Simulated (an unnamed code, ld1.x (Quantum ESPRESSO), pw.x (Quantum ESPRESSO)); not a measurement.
## Equation-of-state test of one PAW potential (fluorine)

ld1.x (Quantum ESPRESSO) 7.5 input, shortened:

```
&input
   title='F', zed=9., rel=1, dft='PBE', iswitch=3,
   config='[He] 2s2 2p4'
 /
 &inputp
   pseudotype=3, lpaw=.true., tm=.true., lloc=-2, rcloc=0.80,
   nlcc=.true., new_core_ps=.true., rcore=0.70,
   which_augfun='BG', rmatch_augfun=0.50
 /
4
2S  1  0   2.00   0.00  0.50  0.65  0.0
2S  1  0   0.00  -3.15  0.50  0.65  0.0
2P  2  1   4.00   0.00  1.00  1.30  0.0
2P  2  1   0.00  -0.50  1.00  1.30  0.0
 &test
   configts(1)='2s2 2p4'
 /
```

Atomic tests: cutoffs needed: 80 Ry and 140 Ry (the cutoffs (Ry, on a coarse ladder) from which the occupation-weighted sum of valence levels, in a spherical-Bessel basis at the reference potential, stays within 10 and 1 mRy of its value at 400 Ry); ghost test: no extra level below or beside the all-electron valence levels (s, p, d, f tested) (spherical-Bessel basis up to 400 Ry, 20 bohr box); configuration tests: test run stopped at test 1 of 7 (negative rho).

Crystal test: diamond F in pw.x 7.5, no spin, 9³ k-points, Fermi–Dirac smearing 0.01 Ry, cutoffs 170/900 Ry. The reference is all-electron LAPW (unnamed code) with the same functional, mesh and smearing; V0 and B0 come from Birch–Murnaghan fits to the pressures at five volumes. Errors are pseudo minus all-electron; Δ is the rms difference of the E(V) curves that follow from these fits, minima aligned, over ±6 % about the mean V0. Mesh and smearing are coarse, so the numbers serve the comparison and aren't converged zero-temperature values; the lattice is a test structure that the element need not adopt.

```json
{"V (Å³/atom)": "14.052", "P all-electron (GPa)": "2.06", "P pseudo (GPa)": "182.41"}
{"V (Å³/atom)": "14.422", "P all-electron (GPa)": "0.94", "P pseudo (GPa)": "187.68"}
{"V (Å³/atom)": "14.792", "P all-electron (GPa)": "-0.01", "P pseudo (GPa)": "190.28"}
{"V (Å³/atom)": "15.162", "P all-electron (GPa)": "-0.82", "P pseudo (GPa)": "192.38"}
{"V (Å³/atom)": "15.532", "P all-electron (GPa)": "-1.51", "P pseudo (GPa)": "183.99"}
```

All-electron: a0 = 4.909 Å (V0 = 14.79 Å³/atom), B0 = 35.2 GPa.

Pseudopotential: converged, but broken (pressure over 100 GPa off). The pressure does not cross zero within the volumes sampled, so no fit is given. The pseudo pressure rises with volume over part of the range, a mechanical instability. Atomic configuration tests: test run stopped at test 1 of 7 (negative rho). A pressure error of this size marks a broken potential; the numbers have no physical meaning.

Q: At the middle volume, how do free energy and pressure move when the wave cutoff is lowered (ecutrho held at 900 Ry)?

A:

```tsv
cutoff (Ry)	shift of F (meV/atom)	shift of P (GPa)
102	+150074.3	-235.38
136	+21475.9	-1505.12
```

Input at the middle volume:

```
&control
  calculation='scf', prefix='x', pseudo_dir='./', outdir='./tmp', tstress=.true., disk_io='none'
/
&system
  ibrav=0, nat=2, ntyp=1, ecutwfc=170, ecutrho=900, nbnd=15,
  occupations='smearing', smearing='fd', degauss=0.01
/
&electrons
  conv_thr=1e-09, mixing_beta=0.4, electron_maxstep=70
/
ATOMIC_SPECIES
F 1.0 F.UPF
CELL_PARAMETERS angstrom
  0.00000000 2.45475959 2.45475959
  2.45475959 0.00000000 2.45475959
  2.45475959 2.45475959 0.00000000
ATOMIC_POSITIONS crystal
F 0.0000 0.0000 0.0000
F 0.2500 0.2500 0.2500
K_POINTS automatic
9 9 9 0 0 0
```

```bash
pw.x < F.scf.in > F.scf.out
```

Lines of the output:

```
Message from routine setup:
     using ibrav=0 with symmetry is DISCOURAGED, use correct ibrav instead
     lattice parameter (alat)  =       6.5603  a.u.
     unit-cell volume          =     199.6427 (a.u.)^3
     number of electrons       =        14.00
     number of Kohn-Sham states=           15
     kinetic-energy cutoff     =     170.0000  Ry
     charge density cutoff     =     900.0000  Ry
     scf convergence threshold =      1.0E-09
     Exchange-correlation= SLA  PW   PBX  PBC
     number of k points=    35  Fermi-Dirac smearing, width (Ry)=  0.0100
     negative rho (up, down):  2.354E+00 0.000E+00
     iteration #  1     ecut=   170.00 Ry     beta= 0.40
     negative rho (up, down):  1.576E+00 0.000E+00
     total energy              =    -121.84446883 Ry
     estimated scf accuracy    <       4.83602868 Ry
     iteration #  2     ecut=   170.00 Ry     beta= 0.40
     negative rho (up, down):  9.671E-01 0.000E+00
     total energy              =    -143.34369323 Ry
     estimated scf accuracy    <      15.93288932 Ry
     iteration #  3     ecut=   170.00 Ry     beta= 0.40
     negative rho (up, down):  7.427E+00 0.000E+00
     total energy              =    -143.19185831 Ry
     estimated scf accuracy    <      11.22926501 Ry
     iteration #  4     ecut=   170.00 Ry     beta= 0.40
     negative rho (up, down):  1.822E+00 0.000E+00
     total energy              =    -142.67414790 Ry
     estimated scf accuracy    <      20.88700210 Ry
     iteration #  5     ecut=   170.00 Ry     beta= 0.40
     negative rho (up, down):  2.603E+00 0.000E+00
     total energy              =    -146.71165052 Ry
     estimated scf accuracy    <       0.65663090 Ry
     iteration #  6     ecut=   170.00 Ry     beta= 0.40
     negative rho (up, down):  3.489E+00 0.000E+00
     total energy              =    -145.60143355 Ry
     estimated scf accuracy    <       0.33368676 Ry
     iteration #  7     ecut=   170.00 Ry     beta= 0.40
     negative rho (up, down):  3.408E+00 0.000E+00
     total energy              =    -145.97872052 Ry
     estimated scf accuracy    <       0.10763875 Ry
     iteration #  8     ecut=   170.00 Ry     beta= 0.40
     negative rho (up, down):  3.376E+00 0.000E+00
     total energy              =    -146.28274901 Ry
     estimated scf accuracy    <       0.03929964 Ry
     [... 11 iterations left out ...]
     iteration # 20     ecut=   170.00 Ry     beta= 0.40
     negative rho (up, down):  3.837E+00 0.000E+00
     total energy              =    -146.08859830 Ry
     estimated scf accuracy    <       0.00000261 Ry
     iteration # 21     ecut=   170.00 Ry     beta= 0.40
     negative rho (up, down):  3.837E+00 0.000E+00
     total energy              =    -146.08840140 Ry
     estimated scf accuracy    <       0.00000133 Ry
     iteration # 22     ecut=   170.00 Ry     beta= 0.40
     negative rho (up, down):  3.838E+00 0.000E+00
     total energy              =    -146.08852829 Ry
     estimated scf accuracy    <       0.00000243 Ry
     iteration # 23     ecut=   170.00 Ry     beta= 0.40
     negative rho (up, down):  3.838E+00 0.000E+00
     total energy              =    -146.08837624 Ry
     estimated scf accuracy    <       0.00000030 Ry
     iteration # 24     ecut=   170.00 Ry     beta= 0.40
     negative rho (up, down):  3.838E+00 0.000E+00
     total energy              =    -146.08843428 Ry
     estimated scf accuracy    <       0.00000110 Ry
     iteration # 25     ecut=   170.00 Ry     beta= 0.40
     negative rho (up, down):  3.838E+00 0.000E+00
     total energy              =    -146.08848412 Ry
     estimated scf accuracy    <       0.00000026 Ry
     iteration # 26     ecut=   170.00 Ry     beta= 0.40
     negative rho (up, down):  3.838E+00 0.000E+00
     total energy              =    -146.08846335 Ry
     estimated scf accuracy    <          1.1E-09 Ry
     iteration # 27     ecut=   170.00 Ry     beta= 0.40
     negative rho (up, down):  3.838E+00 0.000E+00
     the Fermi energy is    -3.7445 ev
!    total energy              =    -146.08843030 Ry
     estimated scf accuracy    <          7.5E-10 Ry
     smearing contrib. (-TS)   =      -0.00470105 Ry
     convergence has been achieved in  27 iterations
     negative rho (up, down):  3.838E+00 0.000E+00
          total   stress  (Ry/bohr**3)                   (kbar)     P=     1902.83
     Message from routine punch:
     Nothing written, as per user request (disk_io='none')
```

The 7 pw.x runs together took about 20 min on one core of a shared server CPU.
